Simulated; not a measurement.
An input:

```yaml
crystal:
  lattice:
    - [3.600754646, 0.0, 0.0]
    - [-1.800377323, 3.1183449962, 0.0]
    - [0.0, 0.0, 11.7600646738]
  atoms:
    - { symbol: "Y", position: [0.0, 0.0, 0.0] }
    - { symbol: "Y", position: [0.0, 0.0, 0.5] }
    - { symbol: "Y", position: [0.3333333333, 0.6666666667, 0.25] }
    - { symbol: "Y", position: [0.6666666667, 0.3333333333, 0.75] }
hamiltonian:
  xc: pbe
  pseudopotentials:
    kind: paw
    paw:
      "Y": "pseudopotentials/Y.paw"
basis:
  ecutwfc: 420
  fft_grid_basis: typed
kpoints:
  mp_grid: { grid: [10, 10, 3], shift: [0, 0, 0] }
magnetization:
  spin_polarized: false
scf:
  occupations: { method: fermi_dirac, width: 0.1 }
relax:
  max_steps: 60
  f_tol: 0.01
  cell: {}
```

Terminal output

```
Engine: dft, x86_64-unknown-linux-gnu
Pseudopotentials: kind: paw
Pseudopotential: Y, paw, valence charge 11, recommended cutoff 420 eV (normal) 
Functional definition: PBE
  parameter kappa = 0.804
  parameter beta = 0.06672455060314922
  exchange = pbe_x(kappa = kappa, mu = beta*pi^2/3)
  correlation = pbe_c(beta = beta)
Crystal: 4 atoms, lattice volume = 132.047 Å³
Basis set: ecut = 420 eV, 2547 PW (Γ), exchange–correlation on 50×50×160 points (8 copies of the dense FFT grid, shifted against one another)
Bands: 27, of which v1, the nominal top of the filled ones, is band 22 counted from 1 (21 counted from 0)
Symmetry: 24 space group operations
Space group: P63/mmc (ITA 194), of the structure as read, at distance tolerance 5.1e-5 Å
k-points: 28 of 300
Non-local potential: Y, projectors of the file, l = 0: 3, l = 1: 2, l = 2: 2, l = 3: 1
PAW form: soft (Blöchl's): semilocal exchange-correlation on the pseudo side does not see the compensation charge
PAW one-centre angular grid: Y, 590 points (default); XC on 64 Gauss nodes
Initial density: superposition of atomic densities (neutral atoms: chi_scale 0, normalization atom), corrected by the library's trained network
Initial wavefunctions: pseudopotential atomic-orbital guess
Functional: x = pbe(κ = 0.804, μ = 0.2195149727645171), c = pbe(β = 0.06672455060314922)
SCF iter   1: F=—  HF=-15394.740699 eV  |F-HF|=—  |Δ(HF+E_count)|=         —  Δρ=1.46e-3  dr2=2.62e-3  ethr=1.77e-3  ⟨swp⟩=4.5  Hψ=6565  notcnv=0
automatic band count: the SCF goes on with 32 bands, as 27 were too few: the levels above may hold too much charge
SCF iter   2: F=—  HF=-15394.739422 eV  |F-HF|=—  |Δ(HF+E_count)|=   1.28e-3  Δρ=8.79e-4  dr2=7.24e-4  ethr=5.96e-6  ⟨swp⟩=2.1  Hψ=1471  notcnv=0
SCF iter   3: F=—  HF=-15394.739919 eV  |F-HF|=—  |Δ(HF+E_count)|=   4.97e-4  Δρ=2.13e-4  dr2=6.65e-5  ethr=1.65e-6  ⟨swp⟩=2.0  Hψ=1065  notcnv=0
SCF iter   4: F=—  HF=-15394.739922 eV  |F-HF|=—  |Δ(HF+E_count)|=   3.51e-6  Δρ=5.67e-5  dr2=3.70e-6  ethr=1.51e-7  ⟨swp⟩=2.0  Hψ=978  notcnv=0
iter 5 did not close the SCF: its close was put off for the readings that it lacked (scf_convergence_deferred on its scf_iter line)
SCF iter   5: F=-15394.739923 eV  HF=-15394.739923 eV  |F-HF|=2.75e-8  |Δ(HF+E_count)|=   3.18e-7  Δρ=8.61e-6  dr2=8.15e-8  ethr=8.41e-9  ⟨swp⟩=3.0  Hψ=1623  notcnv=0
SCF iter   6: F=-15394.739923 eV  HF=-15394.739923 eV  |F-HF|=3.57e-10  |Δ(HF+E_count)|=   3.43e-8  Δρ=1.67e-6  dr2=4.23e-9  ethr=1.85e-10  ⟨swp⟩=1.9  Hψ=2784  notcnv=0
SCF 1 converged in 6 iterations: F = -15394.739923 eV  dr2 = 4.23e-9
...
relax step   3: F+E_penalty+E_count = -15394.74712785 eV  Δ(F+E_penalty+E_count) = -2.181e-4 eV  max|allowed force component| = 7.517e-17 eV/Å  Δτ_max = 0.0000 Å  P = +0.000 GPa  Ω = 130.492 Å³  energy of the carried Pulay correction = +3.642e-5 eV  (4 SCF iters, dr2 threshold 3.76e-8 eV, accepted)
Initial wavefunctions: pseudopotential atomic-orbital guess (no wavefunctions were taken with the density)
iter 1 solved again at ethr=3.19e-8 eV; its pass at ethr=3.10e-3 eV (dr2=1.40e-5 eV) is discarded
SCF iter   1: F=—  HF=-15394.747107 eV  |F-HF|=—  |Δ(HF+E_count)|=         —  Δρ=6.09e-6  dr2=7.09e-9  ethr=3.19e-8  ⟨swp⟩=3.4  Hψ=5925  notcnv=0
SCF iter   2: F=—  HF=-15394.747092 eV  |F-HF|=—  |Δ(HF+E_count)|=   1.56e-5  Δρ=3.20e-6  dr2=2.45e-9  ethr=1.61e-11  ⟨swp⟩=2.3  Hψ=1568  notcnv=0
SCF iter   3: F=—  HF=-15394.747092 eV  |F-HF|=—  |Δ(HF+E_count)|=   9.37e-9  Δρ=3.22e-7  dr2=1.13e-10  ethr=5.57e-12  ⟨swp⟩=2.1  Hψ=1521  notcnv=0
SCF iter   4: F=-15394.747092 eV  HF=-15394.747092 eV  |F-HF|=3.64e-12  |Δ(HF+E_count)|=  9.09e-12  Δρ=1.13e-7  dr2=1.80e-11  ethr=1.00e-12  ⟨swp⟩=4.0  Hψ=2415  notcnv=0
SCF 4 converged in 4 iterations: F = -15394.747092 eV  dr2 = 1.80e-11
relax step   4: F+E_penalty+E_count = -15394.74709169 eV  Δ(F+E_penalty+E_count) = +3.617e-5 eV  max|allowed force component| = 7.344e-17 eV/Å  Δτ_max = 0.0000 Å  P = +0.001 GPa  Ω = 130.492 Å³  stress off target by 6.42e-3 GPa  SCF on the basis re-selected at this cell (its energy is not comparable with the rows above)  (4 SCF iters)
basis re-selected at this cell: Δ(F+E_penalty+E_count) = +3.617e-5 eV, ΔP = +0.000 GPa vs the last step (what re-selecting the basis moved, of the pressure what is left beyond the Pulay correction that the steps carried, after the strain that the cell walked since its last selection, with what the two solves' SCF thresholds leave and, on support functions, any second-order correction that the steps lacked; it is no measure of the basis error at this ecutwfc). This SCF's stress stands 6.42e-3 GPa from its target on what of the cell is left free (relax.cell.stress_tol is 5.00e-2 GPa) and its largest allowed force component is 7.34e-17 eV/Å (relax.f_tol is 1.00e-2 eV/Å): within both
SCF converged after 4 iterations
Free energy (F): -15394.747092 eV
Harris-Foulkes:  -15394.747092 eV  (|F-HF|=3.64e-12)
Internal energy: -15394.527162 eV  (E = F + TS)
E sigma→0 (E₀):  -15394.637127 eV
Entropy (-TS):   -0.219930 eV (-54.982 meV/atom)
Fermi energy:    9.442435 eV
--- Per-component energies (eV) ---
  E_band       = -482.660813
  E_kinetic    = 1218.478867
  E_local      = -2447.151713  (includes V_loc(G=0)·N_el)
  E_nonlocal   = 200.757374
  E_hartree    = 776.236334
  E_xc         = -691.653895
  E_vxc        = -794.044571  (∫ρ·V_xc dr)
  E_paw        = -11301.490314  (= ΣΔE_a)
  E_vpaw       = -213.173469  (= ΣTr[D̂ρ^β])
  E_aug_tail   = 0.000014  (compensation charges beyond the density's cutoff)
  E_ewald      = -3149.703829
  E_smearing   = -0.219930  (= −TS)
  E_closure    = 0.000000  (closes the sum)
  Σ components = -15394.747092   (vs F -15394.747092, Δ=0.00e0)
--- Forces (eV/Å), atoms counted from 1 ---
  atom   1  Y      0.00000000     0.00000000     0.00000000
  atom   2  Y     -0.00000000     0.00000000     0.00000000
  atom   3  Y     -0.00000000     0.00000000    -0.00000000
  atom   4  Y      0.00000000    -0.00000000     0.00000000
  max |Σ_I F_I| component: 4.63e-18 eV/Å
--- Stress (GPa, compression-positive) ---
       -0.002355       0.000000      -0.000000
        0.000000      -0.002355       0.000000
       -0.000000       0.000000       0.006424
  P = ⅓ Tr σ = 0.0006 GPa (0.006 kbar)
--- Relaxed structure (3 steps of the walk, 3 accepted, 1 SCFs on fresh bases) ---
  F+E_penalty+E_count = -15394.74709169 eV   max|allowed force component| = 7.344e-17 eV/Å   (the final SCF, on the basis selected at the relaxed cell)
  cell:  # Å, volume = 130.4923 Å³
    - [3.607733907533487, 2.178937956601325e-33, -5.447344891503313e-34]
    - [-1.8038669537667436, 3.1243892140184992, -7.877631958931278e-19]
    - [-1.7791028415683346e-33, -2.970853495230961e-18, 11.576715989244294]
  atoms:
    - { symbol: Y, position: [1.2395021453291871e-34, 1.2866934401666058e-34, 3.411846926102184e-37] }
    - { symbol: Y, position: [0.0, 9.62964972193618e-35, 0.5] }
    - { symbol: Y, position: [0.3333333333333333, 0.6666666666666667, 0.25] }
    - { symbol: Y, position: [0.6666666666666667, 0.3333333333333333, 0.7500000000000001] }
```

Command:

```sh
dft run input.yaml --threads 1 --pin off --max-ram 3584MiB --backend cpu --events-out ev --progress --plain --runs-dir out
```

On 1 thread of Intel(R) Xeon(R) Platinum 8259CL CPU @ 2.50GHz (Skylake/Cascade Lake) (shared host) this took about 36 s of wall time and 30 s of CPU time.
